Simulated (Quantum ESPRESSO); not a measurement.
# AlN (F-43m): modes at Γ and the response to a field, part 3 of 5

Which modes does AlN (F-43m) have at the zone centre?

Quantum ESPRESSO 7.5; DFT PBE, scalar-relativistic, plane waves, GBRV ultrasoft pseudopotentials.

So far. Step 5 (Linear response at Γ): The acoustic modes at Γ come out as far as 5.0 cm⁻¹ from zero, where they should vanish, a small numerical error; the Born charges miss their sum rule by 0.0047 e, which is good. Step 6 (Zone-centre analysis): The rule moves no optical mode by more than 0.1 cm⁻¹.

### 7. A frozen mode

The atoms are moved along one mode, by 0.015 Å at most in any Cartesian component, and the restoring forces give its frequency without the response code: a check of the response kernel of this functional.

File frozen.in:

```
&CONTROL
  calculation = 'scf'
  prefix      = 'x'
  outdir      = './tmp'
  pseudo_dir  = './pseudo'
  tprnfor     = .true.
/
&SYSTEM
  ibrav       = 2
  celldm(1)   = 8.32721651
  nat         = 2
  ntyp        = 2
  ecutwfc     = 55.0
  ecutrho     = 440.0
  occupations = 'fixed'
  nbnd        = 6
/
&ELECTRONS
  conv_thr         = 1.0d-11
  mixing_beta      = 0.7
  electron_maxstep = 100
/
ATOMIC_SPECIES
 Al     26.9815  Al.upf
 N      14.0070  N.upf
ATOMIC_POSITIONS crystal
 Al    -0.001767287  -0.001767287   0.001767287
 N      0.753404006   0.753404006   0.746595994
K_POINTS automatic
 8 8 8 0 0 0
```

Command:

```bash
> OMP_NUM_THREADS=1 mpirun -n 4 pw.x -nk 4 -in frozen.in > frozen.out
```

What it wrote:

```text
[banners, grids, parts of the stress and lines that vanish by symmetry left out]
[banner, memory and clock lines left out]
Program PWSCF v.7.5

     G-vector sticks info

     bravais-lattice index     =            2
     lattice parameter (alat)  =       8.3272  a.u.
     unit-cell volume          =     144.3576 (a.u.)^3
     number of atoms/cell      =            2
     number of atomic types    =            2
     number of electrons       =         8.00
     number of Kohn-Sham states=            6
     kinetic-energy cutoff     =      55.0000  Ry
     charge density cutoff     =     440.0000  Ry
     scf convergence threshold =      1.0E-11
     mixing beta               =       0.7000
     number of iterations used =            8  plain     mixing
     Exchange-correlation= SLA  PW   PBE  PBE
                           (   1   4   3   4   0   0   0)

     celldm(1)=   8.327217  celldm(2)=   0.000000  celldm(3)=   0.000000
     celldm(4)=   0.000000  celldm(5)=   0.000000  celldm(6)=   0.000000

     crystal axes: (cart. coord. in units of alat)
               a(1) = (  -0.500000   0.000000   0.500000 )
               a(2) = (   0.000000   0.500000   0.500000 )
               a(3) = (  -0.500000   0.500000   0.000000 )

     reciprocal axes: (cart. coord. in units 2 pi/alat)
               b(1) = ( -1.000000 -1.000000  1.000000 )
               b(2) = (  1.000000  1.000000  1.000000 )
               b(3) = ( -1.000000  1.000000 -1.000000 )

     PseudoPot. # 1 for Al read from file:
     ./pseudo/Al.upf
     Pseudo is Ultrasoft + core correction, Zval =  3.0
     Using radial grid of  893 points,  3 beta functions with:
                l(1) =   0
                l(2) =   1
                l(3) =   2
     Q(r) pseudized with  8 coefficients,  rinner =    0.900   0.900   0.900
                                                       0.900   0.900

     PseudoPot. # 2 for N  read from file:
     ./pseudo/N.upf
     Pseudo is Ultrasoft + core correction, Zval =  5.0
     Using radial grid of  729 points,  4 beta functions with:
                l(1) =   0
                l(2) =   0
                l(3) =   1
                l(4) =   1
     Q(r) pseudized with  8 coefficients,  rinner =    0.900   0.900   0.900

     atomic species   valence    mass     pseudopotential
     Al                3.00    26.98150     Al( 1.00)
     N                 5.00    14.00700     N ( 1.00)

      4 Sym. Ops. (no inversion) found

   Cartesian axes

     site n.     atom                  positions (alat units)
         1        Al     tau(   1) = (   0.0000000   0.0000000  -0.0017673  )
         2        N      tau(   2) = (  -0.7500000   0.7500000   0.7534040  )

     number of k points=    95
                       cart. coord. in units 2pi/alat
        k(    1) = (   0.0000000   0.0000000   0.0000000), wk =   0.0039062
        k(    2) = (  -0.1250000   0.1250000  -0.1250000), wk =   0.0156250
        k(    3) = (  -0.2500000   0.2500000  -0.2500000), wk =   0.0156250
        [... further k-points left out ...]

     Dense  grid:    22419 G-vectors     FFT dimensions: (  40,  40,  40)

     Smooth grid:     7823 G-vectors     FFT dimensions: (  27,  27,  27)

     Initial potential from superposition of free atoms

     starting charge       7.9975, renormalised to       8.0000
     Starting wfcs are    8 randomized atomic wfcs

     per-process dynamical memory:    20.8 Mb

     Self-consistent Calculation

     iteration #  1     ecut=    55.00 Ry     beta= 0.70
     Davidson diagonalization with overlap
     ethr =  1.00E-02,  avg # of iterations =  3.4

     total energy              =     -26.79118098 Ry
     estimated scf accuracy    <       0.60203856 Ry

     iteration #  2     ecut=    55.00 Ry     beta= 0.70
     Davidson diagonalization with overlap
     ethr =  7.53E-03,  avg # of iterations =  2.0

     total energy              =     -26.97665656 Ry
     estimated scf accuracy    <       0.43664043 Ry

     iteration #  3     ecut=    55.00 Ry     beta= 0.70
     Davidson diagonalization with overlap
     ethr =  5.46E-03,  avg # of iterations =  2.0

     total energy              =     -27.04560405 Ry
     estimated scf accuracy    <       0.00377471 Ry

     iteration #  4     ecut=    55.00 Ry     beta= 0.70
     Davidson diagonalization with overlap
     ethr =  4.72E-05,  avg # of iterations =  4.0

     total energy              =     -27.04743174 Ry
     estimated scf accuracy    <       0.00396132 Ry

     iteration #  5     ecut=    55.00 Ry     beta= 0.70
     Davidson diagonalization with overlap
     ethr =  4.72E-05,  avg # of iterations =  1.2

     total energy              =     -27.04775651 Ry
     estimated scf accuracy    <       0.00031583 Ry

     iteration #  6     ecut=    55.00 Ry     beta= 0.70
     Davidson diagonalization with overlap
     ethr =  3.95E-06,  avg # of iterations =  2.9

     total energy              =     -27.04773608 Ry
     estimated scf accuracy    <       0.00010754 Ry

     iteration #  7     ecut=    55.00 Ry     beta= 0.70
     Davidson diagonalization with overlap
     ethr =  1.34E-06,  avg # of iterations =  2.2

     total energy              =     -27.04777171 Ry
     estimated scf accuracy    <       0.00001037 Ry

     iteration #  8     ecut=    55.00 Ry     beta= 0.70
     Davidson diagonalization with overlap
     ethr =  1.30E-07,  avg # of iterations =  1.0

     total energy              =     -27.04777192 Ry
     estimated scf accuracy    <       0.00000124 Ry

     iteration #  9     ecut=    55.00 Ry     beta= 0.70
     Davidson diagonalization with overlap
     ethr =  1.55E-08,  avg # of iterations =  2.0

     total energy              =     -27.04777231 Ry
     estimated scf accuracy    <       0.00000009 Ry

     iteration # 10     ecut=    55.00 Ry     beta= 0.70
     Davidson diagonalization with overlap
     ethr =  1.10E-09,  avg # of iterations =  1.4

     total energy              =     -27.04777232 Ry
     estimated scf accuracy    <          4.9E-09 Ry

     iteration # 11     ecut=    55.00 Ry     beta= 0.70
     Davidson diagonalization with overlap
     ethr =  6.12E-11,  avg # of iterations =  2.0

     total energy              =     -27.04777232 Ry
     estimated scf accuracy    <          8.5E-10 Ry

     iteration # 12     ecut=    55.00 Ry     beta= 0.70
     Davidson diagonalization with overlap
     ethr =  1.06E-11,  avg # of iterations =  2.0

     total energy              =     -27.04777232 Ry
     estimated scf accuracy    <          2.7E-09 Ry

     iteration # 13     ecut=    55.00 Ry     beta= 0.70
     Davidson diagonalization with overlap
     ethr =  1.06E-11,  avg # of iterations =  1.0

     total energy              =     -27.04777232 Ry
     estimated scf accuracy    <          1.4E-09 Ry

     iteration # 14     ecut=    55.00 Ry     beta= 0.70
     Davidson diagonalization with overlap
     ethr =  1.06E-11,  avg # of iterations =  2.0

     total energy              =     -27.04777232 Ry
     estimated scf accuracy    <          1.0E-11 Ry

     iteration # 15     ecut=    55.00 Ry     beta= 0.70
     Davidson diagonalization with overlap
     ethr =  1.26E-13,  avg # of iterations =  2.1

     total energy              =     -27.04777232 Ry
     estimated scf accuracy    <          4.2E-11 Ry

     iteration # 16     ecut=    55.00 Ry     beta= 0.70
     Davidson diagonalization with overlap
     ethr =  1.26E-13,  avg # of iterations =  2.0

     End of self-consistent calculation

          k = 0.0000 0.0000 0.0000 (   965 PWs)   bands (ev):

    -8.1905   6.6305   6.6913   6.7499  10.6310  18.8759

          k =-0.1250 0.1250-0.1250 (   974 PWs)   bands (ev):

    -7.9687   5.4783   6.5908   6.6677  11.5688  18.3159

     [... levels at further k-points left out ...]

     highest occupied, lowest unoccupied level (ev):     6.7499    9.9888

!    total energy              =     -27.04777232 Ry
     estimated scf accuracy    <          1.3E-12 Ry

     The total energy is the sum of the following terms:
     one-electron contribution =      -1.27723493 Ry
     hartree contribution      =       5.70851869 Ry
     xc contribution           =      -9.87079473 Ry
     ewald contribution        =     -21.60826135 Ry

     convergence has been achieved in  16 iterations

     Forces acting on atoms (cartesian axes, Ry/au):

     atom    1 type  1   force =     0.00000000    0.00000000    0.01213387
     atom    2 type  2   force =     0.00000000    0.00000000   -0.01213387

     Total force =     0.017160     Total SCF correction =     0.000000

     XML data file, charge density, pseudopotentials, collected wavefunctions
```

Elapsed: 4.3 s, on 4 MPI ranks of Arm Neoverse V2, shared host; 17 s of CPU time.

Read from the output:

| Item | Value |
| --- | --- |
| gap on the k-mesh | 3.239 eV |
| frequency from the forces | 635.4 cm⁻¹ |
| frequency from linear response | 635.6 cm⁻¹ |

The forces give 635.4 cm⁻¹ against 635.6 cm⁻¹ from linear response after the sum rule.

### 8. The LO-TO splitting (1 0 0)

A longitudinal polar mode sets up a macroscopic field that stiffens it; the term hangs on the direction from which q goes to zero.

File dynmat.in:

```
&INPUT
  fildyn = 'g.dyn'
  asr    = 'simple'
  fileig = 'dynmat.eig'
  q(1)   = 1.0
  q(2)   = 0.0
  q(3)   = 0.0
/
```

Command:

```bash
> dynmat.x -in dynmat.in > dynmat.out
```

What it wrote:

```text
[banner, memory and clock lines left out]
Program DYNMAT v.7.5

     Reading Dynamical Matrix from file g.dyn
     ...Force constants read
     ...epsilon and Z* read

     Polarizability (A^3 units)
     multiply by 0.451172 for Clausius-Mossotti correction
         6.212250    0.000000   -0.000000
         0.000000    6.212250   -0.000000
        -0.000000   -0.000000    6.212250

     IR activities are in (D/A)^2/amu units

# mode   [cm-1]    [THz]      IR
    1     -0.00   -0.0000    0.0000
    2      0.00    0.0000    0.0000
    3      0.00    0.0000    0.0000
    4    635.61   19.0550   16.3432
    5    635.61   19.0550   16.3432
    6    868.60   26.0400   16.3432
```

Run time: 0.47 s. Hardware: 1 thread.

Read from the output:

| Quantity | Value |
| --- | --- |
| highest mode moved by the LO-TO term | 868.6 cm⁻¹ |

Zone-centre frequencies as printed; negative means imaginary. Modes:

| mode | frequency (cm⁻¹) |
| --- | --- |
| 1 | 0 |
| 2 | 0 |
| 3 | 0 |
| 4 | 635.6 |
| 5 | 635.6 |
| 6 | 868.6 |

The field moves one mode, from 636 to 869 cm⁻¹; the others stay.

### 9. Self-consistent run for the response, volume × 0.94

Bonds stiffen under compression, so frequencies follow the volume; the atoms are not relaxed anew.

File scf.in:

```
&CONTROL
  calculation = 'scf'
  prefix      = 'x'
  outdir      = './tmp'
  pseudo_dir  = './pseudo'
  tprnfor     = .true.
  tstress     = .true.
/
&SYSTEM
  ibrav       = 2
  celldm(1)   = 8.15722562
  nat         = 2
  ntyp        = 2
  ecutwfc     = 55.0
  ecutrho     = 440.0
  occupations = 'fixed'
  nbnd        = 6
/
&ELECTRONS
  conv_thr         = 1.0d-12
  mixing_beta      = 0.7
  electron_maxstep = 100
/
ATOMIC_SPECIES
 Al     26.9815  Al.upf
 N      14.0070  N.upf
ATOMIC_POSITIONS crystal
 Al     0.000000000   0.000000000   0.000000000
 N      0.750000000   0.750000000   0.750000000
K_POINTS automatic
 8 8 8 0 0 0
```

Command:

```bash
> OMP_NUM_THREADS=1 mpirun -n 4 pw.x -nk 4 -in scf.in > scf.out
```

What it wrote:

```text
[banners, grids, parts of the stress and lines that vanish by symmetry left out]
[banner, memory and clock lines left out]
Program PWSCF v.7.5

[...]
kinetic-energy cutoff     =      55.0000  Ry
     charge density cutoff     =     440.0000  Ry
     scf convergence threshold =      1.0E-12
[...]
Exchange-correlation= SLA  PW   PBE  PBE
                           (   1   4   3   4   0   0   0)
[...]
24 Sym. Ops. (no inversion) found
[...]
number of k points=    29
[...]
End of self-consistent calculation
[...]
highest occupied, lowest unoccupied level (ev):     7.3396   10.6684
!    total energy              =     -27.04425632 Ry
[...]
convergence has been achieved in  17 iterations
[...]
atom    1 type  1   force =     0.00000000    0.00000000   -0.00000000
     atom    2 type  2   force =    -0.00000000    0.00000000    0.00000000
     Total force =     0.000000     Total SCF correction =     0.000000
[...]
total   stress  (Ry/bohr**3)                   (kbar)     P=      133.61
[...]
XML data file, charge density, pseudopotentials, collected wavefunctions
```

Elapsed: 2.6 s, on 4 MPI ranks; 9.9 s of CPU time.

This step gave:

| Item | Value |
| --- | --- |
| volume per atom | 10.05 Å³ |
| pressure | 13.36 GPa |
| gap on the k-mesh | 3.329 eV |

(Continued in part 4 of 5.)

[Host names and launcher messages were left out of these logs when they were recorded.]

[Logs are printed without paths, hosts, clocks, repeated set-up lines and the standing remarks that a program may print on its own settings, such as how far it seeks lower states.]

[Hosts, paths, dates, database ids (printed as entryN), source tags and the programs' standing remarks are cut or masked in the printed files.]
